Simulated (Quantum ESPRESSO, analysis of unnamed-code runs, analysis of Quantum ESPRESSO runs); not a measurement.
# Substitutional Se in Si: charge-transition level against experiment (Quantum ESPRESSO), part 4 of 6

How near does this set-up come to the measured charge-transition level? Subject: substitutional Se in Si. Set-up: PBE, GBRV 1.5 PBE, 64-site cell, measured lattice, k: the zone centre alone then 2x2x2 shifted, dielectric constants 11.7 and 11.7 (handbook). The model is a cell of 64 host atoms with 1 Si taken out and 1 Se put in. The level is the Fermi energy at which two charge states have equal formation energy, after a correction for the images of the charge. The measured lattice removes the functional's error in the volume.

Quantum ESPRESSO 7.5; PBE, GBRV 1.5 PBE, 64-site cell, measured lattice, k: the zone centre alone then 2x2x2 shifted, dielectric constants 11.7 and 11.7 (handbook).

So far: The starting structure; Relaxation, charge +2; Single point, charge +2; Relaxation, charge +1.

### 5. Single point, charge +1

This step: Quantum ESPRESSO plane-wave DFT, PBE, GBRV 1.5 PBE potentials; single point of a defect supercell.

pw.in reads:

```
&CONTROL
  calculation = 'scf'
  prefix = 'pwscf'
  outdir = './tmp'
  pseudo_dir = './pseudo'
  tprnfor = .true.
  disk_io = 'low'
/
&SYSTEM
  ibrav = 0
  nat = 64
  ntyp = 2
  ecutwfc = 45
  ecutrho = 360
  nbnd = 133
  occupations = 'smearing'
  smearing = 'fd'
  degauss = 0.00073499
  nspin = 2
  starting_magnetization(1) = 0.125
  starting_magnetization(2) = 0.0833
  tot_magnetization = 1
  tot_charge = 1
  nosym = .true.
/
&ELECTRONS
  conv_thr = 6d-08
  electron_maxstep = 100
  mixing_beta = 0.3
/
ATOMIC_SPECIES
Si    28.0850 si_pbe_v1.uspp.F.UPF
Se    78.9710 se_pbe_v1.uspp.F.UPF
CELL_PARAMETERS angstrom
  10.8619200000    0.0000000000    0.0000000000
   0.0000000000   10.8619200000    0.0000000000
   0.0000000000    0.0000000000   10.8619200000
ATOMIC_POSITIONS crystal
Si    -0.0000804625   -0.0003629830    0.2489774189
Si     0.0001511396    0.2486125865   -0.0005675263
[... 1 atom line left out ...]
Si     0.2398636028    0.2394999266    0.2398449557
[... 3 atom lines left out ...]
Se     0.3750335757    0.3745099242    0.3748648007
[... 5 atom lines left out ...]
Si     0.1230334783    0.3728815810    0.6260674955
Si     0.3731346075    0.1231507644    0.6264792307
[... 5 atom lines left out ...]
Si     0.1235344728    0.6262758740    0.3723649407
[... 1 atom line left out ...]
Si     0.3731692629    0.6262847184    0.1231176108
[... 3 atom lines left out ...]
Si     0.2397558873    0.5097488731    0.5096228223
[... 3 atom lines left out ...]
Si     0.3766929118    0.6263291316    0.6262286815
[... 10 atom lines left out ...]
Si     0.5101584004    0.2395047459    0.5098187364
[... 3 atom lines left out ...]
Si     0.6267123761    0.3766102104    0.6263025532
[... 2 atom lines left out ...]
Si     0.5101105359    0.5098429842    0.2397862518
[... 3 atom lines left out ...]
Si     0.6265599329    0.6264964812    0.3767824557
[... 10 atom lines left out ...]
Si     0.8748546441    0.8750013315    0.8745314468
K_POINTS automatic
2 2 2 1 1 1
```

pp_potential.in reads:

```
&INPUTPP
  prefix = 'pwscf'
  outdir = './tmp'
  filplot = 'potential.dat'
  plot_num = 11
/
&PLOT
  nfile = 1
  filepp(1) = 'potential.dat'
  iflag = 3
  output_format = 6
  fileout = 'potential.cube'
/
```

On the command line:

```sh
$ OMP_NUM_THREADS=1 mpirun -n 4 pw.x -nk 2 -in pw.in > pw.out
$ OMP_NUM_THREADS=1 mpirun -n 4 pp.x -in pp_potential.in > pp_potential.out
```

The log of the run:

```text
[banner, memory and clock lines left out]
          URL

     bravais-lattice index     =            0
     lattice parameter (alat)  =      20.5261  a.u.
     unit-cell volume          =    8648.0143 (a.u.)^3
     number of atoms/cell      =           64
     number of atomic types    =            2
     number of electrons       =       257.00 (up: 129.00, down: 128.00)
     number of Kohn-Sham states=          133
     kinetic-energy cutoff     =      45.0000  Ry
     charge density cutoff     =     360.0000  Ry
     scf convergence threshold =      6.0E-08
     mixing beta               =       0.3000
     number of iterations used =            8  plain     mixing
     Exchange-correlation= SLA  PW   PBE  PBE
                           (   1   4   3   4   0   0   0)

     celldm(1)=  20.526054  celldm(2)=   0.000000  celldm(3)=   0.000000
     celldm(4)=   0.000000  celldm(5)=   0.000000  celldm(6)=   0.000000

     crystal axes: (cart. coord. in units of alat)
               a(1) = (   1.000000   0.000000   0.000000 )
               a(2) = (   0.000000   1.000000   0.000000 )
               a(3) = (   0.000000   0.000000   1.000000 )

     reciprocal axes: (cart. coord. in units 2 pi/alat)
               b(1) = (  1.000000  0.000000  0.000000 )
               b(2) = (  0.000000  1.000000  0.000000 )
               b(3) = (  0.000000  0.000000  1.000000 )

     PseudoPot. # 1 for Si read from file:
     si_pbe_v1.uspp.F.UPF
     Pseudo is Ultrasoft + core correction, Zval =  4.0
     Generated by new atomic code, or converted to UPF format
     Using radial grid of  899 points,  6 beta functions with:
                l(1) =   0
                l(2) =   0
                l(3) =   1
                l(4) =   1
                l(5) =   2
                l(6) =   2
     Q(r) pseudized with  8 coefficients,  rinner =    0.900   0.900   0.900
                                                       0.900   0.900

     PseudoPot. # 2 for Se read from file:
     se_pbe_v1.uspp.F.UPF
     Pseudo is Ultrasoft + core correction, Zval =  6.0
     Generated by new atomic code, or converted to UPF format
     Using radial grid of  877 points,  6 beta functions with:
                l(1) =   0
                l(2) =   0
                l(3) =   1
                l(4) =   1
                l(5) =   2
                l(6) =   2
     Q(r) pseudized with  8 coefficients,  rinner =    1.300   1.300   1.300
                                                       1.300   1.300

     atomic species   valence    mass     pseudopotential
     Si                4.00    28.08500     Si( 1.00)
     Se                6.00    78.97100     Se( 1.00)

     Starting magnetic structure
     atomic species   magnetization
     Si              0.125
     Se              0.083

     No symmetry found

   Cartesian axes

     site n.     atom                  positions (alat units)
         1        Si     tau(   1) = (  -0.0000805  -0.0003630   0.2489774  )
         2        Si     tau(   2) = (   0.0001511   0.2486126  -0.0005675  )
         3        Si     tau(   3) = (   0.2490408  -0.0005772  -0.0005096  )
         4        Si     tau(   4) = (   0.2398636   0.2394999   0.2398450  )
         5        Si     tau(   5) = (   0.1232078   0.1232115   0.3768381  )
         6        Si     tau(   6) = (   0.1235967   0.3763825   0.1229274  )
         7        Si     tau(   7) = (   0.3766544   0.1229420   0.1231058  )
         8        Se     tau(   8) = (   0.3750336   0.3745099   0.3748648  )
         9        Si     tau(   9) = (   0.0000114  -0.0001758   0.7495113  )
        10        Si     tau(  10) = (  -0.0012801   0.2496349   0.4998057  )
        11        Si     tau(  11) = (   0.2498629  -0.0008289   0.5000052  )
[...]
60        Si     tau(  60) = (   0.7499355   0.7498028   0.7495911  )
        61        Si     tau(  61) = (   0.6253247   0.6247894   0.8746380  )
        62        Si     tau(  62) = (   0.6249569   0.8748867   0.6248923  )
        63        Si     tau(  63) = (   0.8752201   0.6250420   0.6248601  )
        64        Si     tau(  64) = (   0.8748546   0.8750013   0.8745314  )

     number of k points=     4  Fermi-Dirac smearing, width (Ry)=  0.0007
                       cart. coord. in units 2pi/alat
        k(    1) = (   0.2500000   0.2500000   0.2500000), wk =   0.2500000
        k(    2) = (   0.2500000   0.2500000  -0.2500000), wk =   0.2500000
        k(    3) = (   0.2500000  -0.2500000   0.2500000), wk =   0.2500000
        k(    4) = (   0.2500000  -0.2500000  -0.2500000), wk =   0.2500000

     Dense  grid:   996923 G-vectors     FFT dimensions: ( 125, 125, 125)

     Smooth grid:   351963 G-vectors     FFT dimensions: (  90,  90,  90)

     Generating pointlists ...
     new r_m :   0.0884 (alat units)  1.8140 (a.u.) for type    1
     new r_m :   0.0965 (alat units)  1.9802 (a.u.) for type    2

     Initial potential from superposition of free atoms

     starting charge     257.9576, renormalised to     257.0000
     Starting wfcs are  256 randomized atomic wfcs

     Self-consistent Calculation

     iteration #  1     ecut=    45.00 Ry     beta= 0.30
     Davidson diagonalization with overlap
[...]
total energy              =    -648.58328681 Ry
     estimated scf accuracy    <       0.00000714 Ry

     total magnetization       =     1.00 Bohr mag/cell
     absolute magnetization    =     1.07 Bohr mag/cell

     iteration # 11     ecut=    45.00 Ry     beta= 0.30
     Davidson diagonalization with overlap
     ethr =  2.78E-09,  avg # of iterations =  4.5

     total energy              =    -648.58328952 Ry
     estimated scf accuracy    <       0.00000703 Ry

     total magnetization       =     1.00 Bohr mag/cell
     absolute magnetization    =     1.07 Bohr mag/cell

     iteration # 12     ecut=    45.00 Ry     beta= 0.30
     Davidson diagonalization with overlap
     ethr =  2.74E-09,  avg # of iterations =  2.5

     total energy              =    -648.58329053 Ry
     estimated scf accuracy    <       0.00000024 Ry

     total magnetization       =     1.00 Bohr mag/cell
     absolute magnetization    =     1.07 Bohr mag/cell

     iteration # 13     ecut=    45.00 Ry     beta= 0.30
     Davidson diagonalization with overlap
     ethr =  9.17E-11,  avg # of iterations =  5.0

     Magnetic moment per site  (integrated on atomic sphere of radius R)
     atom   1 (R=0.088)  charge=  1.7682  magn=  0.0035
     atom   2 (R=0.088)  charge=  1.7686  magn=  0.0035
     atom   3 (R=0.088)  charge=  1.7679  magn=  0.0035
     atom   4 (R=0.088)  charge=  1.7340  magn=  0.0412
     atom   5 (R=0.088)  charge=  1.7761  magn=  0.0008
     atom   6 (R=0.088)  charge=  1.7764  magn=  0.0008
     atom   7 (R=0.088)  charge=  1.7762  magn=  0.0008
     atom   8 (R=0.096)  charge=  3.8107  magn=  0.0297
     atom   9 (R=0.088)  charge=  1.7671  magn=  0.0002
     atom  10 (R=0.088)  charge=  1.7709  magn=  0.0018
[...]
atom  60 (R=0.088)  charge=  1.7676  magn=  0.0002
     atom  61 (R=0.088)  charge=  1.7713  magn=  0.0002
     atom  62 (R=0.088)  charge=  1.7708  magn=  0.0002
     atom  63 (R=0.088)  charge=  1.7706  magn=  0.0002
     atom  64 (R=0.088)  charge=  1.7675  magn=  0.0013

     End of self-consistent calculation

 ------ SPIN UP ------------

          k = 0.2500 0.2500 0.2500 ( 44077 PWs)   bands (ev):

    -8.2706  -5.4689  -5.0136  -5.0131  -4.8445  -4.5008  -4.5003  -4.3992
    -4.0556  -3.9661  -3.9656  -3.8271  -3.5816  -3.5810  -3.5268  -3.5097
    -3.5092  -3.3345  -3.3288  -3.3285  -3.0888  -2.8251  -2.8246  -2.7215
    -2.4912  -2.4908  -2.3183  -2.2982  -2.2975  -2.2758  -2.2510  -2.2501
    -1.4457  -0.8051  -0.8044  -0.7118  -0.7112  -0.7086  -0.6457  -0.6033
    -0.6029  -0.5825  -0.5516  -0.5511  -0.5120  -0.4151  -0.4143   0.1640
     0.2428   0.3157   0.3163   0.3768   0.3775   0.3811   1.1079   1.2650
     1.2656   1.4792   1.4847   1.4857   1.8224   1.8227   1.8487   2.1413
     2.1662   2.1665   2.1976   2.2074   2.2077   2.5644   2.6164   2.6171
     2.7937   2.8040   2.8045   2.9035   2.9040   2.9064   2.9347   2.9648
[...]
6.6238   7.1390   7.1394   7.2982   7.4930

          k = 0.2500 0.2500-0.2500 ( 44077 PWs)   bands (ev):

[...]
6.6239   7.1390   7.1395   7.2979   7.4938

          k = 0.2500-0.2500 0.2500 ( 44077 PWs)   bands (ev):

[...]
6.6249   7.1389   7.1395   7.2975   7.4936

          k = 0.2500-0.2500-0.2500 ( 44077 PWs)   bands (ev):

[...]
6.6231   7.1392   7.1396   7.2984   7.4934

 ------ SPIN DOWN ----------

          k = 0.2500 0.2500 0.2500 ( 44077 PWs)   bands (ev):

[...]
6.7526   7.1608   7.1610   7.3530   7.5375

          k = 0.2500 0.2500-0.2500 ( 44077 PWs)   bands (ev):

[...]
6.7526   7.1608   7.1611   7.3529   7.5381

          k = 0.2500-0.2500 0.2500 ( 44077 PWs)   bands (ev):

[...]
6.7537   7.1608   7.1612   7.3522   7.5379

          k = 0.2500-0.2500-0.2500 ( 44077 PWs)   bands (ev):

[...]
3.4763   3.4942   3.5473   3.5479   3.5556   3.7039   3.8493   3.8498
     3.8984   3.9403   3.9410   3.9765   3.9768   4.0131   4.2047   4.2345
     4.2352   4.2752   4.3074   4.3086   4.3377   4.3385   4.3570   4.5858
     4.6037   4.6042   4.6745   4.8407   4.8410   4.8804   4.9158   4.9869
     4.9877   5.0988   5.0993   5.4066   5.4070   5.4606   5.8920   5.8923
     6.7520   7.1610   7.1612   7.3532   7.5377

     the spin up/dw Fermi energies are     6.8876    6.1372 ev

!    total energy              =    -648.58329075 Ry
     estimated scf accuracy    <       0.00000004 Ry
     smearing contrib. (-TS)   =      -0.00000000 Ry
     internal energy E=F+TS    =    -648.58329075 Ry

     The total energy is F=E-TS. E is the sum of the following terms:
     one-electron contribution =     162.13117968 Ry
     hartree contribution      =      37.15185018 Ry
     xc contribution           =    -300.58880292 Ry
     ewald contribution        =    -547.27751770 Ry

     total magnetization       =     1.00 Bohr mag/cell
     absolute magnetization    =     1.07 Bohr mag/cell

     convergence has been achieved in  13 iterations

     Forces acting on atoms (cartesian axes, Ry/au):

     atom    1 type  1   force =    -0.00144796   -0.00143744    0.00184739
     atom    2 type  1   force =    -0.00140803    0.00224457   -0.00134682
     atom    3 type  1   force =     0.00205426   -0.00146210   -0.00141804
     atom    4 type  1   force =     0.00416267    0.00419808    0.00383791
     atom    5 type  1   force =    -0.00100501   -0.00107522    0.00167634
     atom    6 type  1   force =    -0.00103951    0.00162027   -0.00093496
     atom    7 type  1   force =     0.00168327   -0.00091994   -0.00106313
     atom    8 type  2   force =     0.00000842    0.00032238   -0.00022282
     atom    9 type  1   force =    -0.00034836   -0.00050935    0.00042608
     atom   10 type  1   force =    -0.00087872    0.00075703   -0.00093647
[...]
atom   60 type  1   force =     0.00069082    0.00073111    0.00041001
     atom   61 type  1   force =     0.00012126    0.00026714   -0.00090680
     atom   62 type  1   force =     0.00057717   -0.00080829    0.00000542
     atom   63 type  1   force =    -0.00092010    0.00026469    0.00012111
     atom   64 type  1   force =     0.00014677   -0.00018970    0.00011929

     Total force =     0.020422     Total SCF correction =     0.000321
```

Read from the output:

| Quantity | Value |
| --- | --- |
| total moment | 1.000 μB |
| integral of the absolute spin density | 1.075 μB |

[end of part 4 of 6]

[Logs are printed without paths, hosts, clocks, repeated set-up lines and the standing remarks that a program may print on its own settings, such as how far it seeks lower states.]

[Hosts, paths, dates, database ids (printed as entryN), source tags and the programs' standing remarks are cut or masked in the printed files.]

[For some hosts the program warned that the k-mesh of the response run may be too coarse for force constants and the static dielectric constant; such warnings are not shown here.]
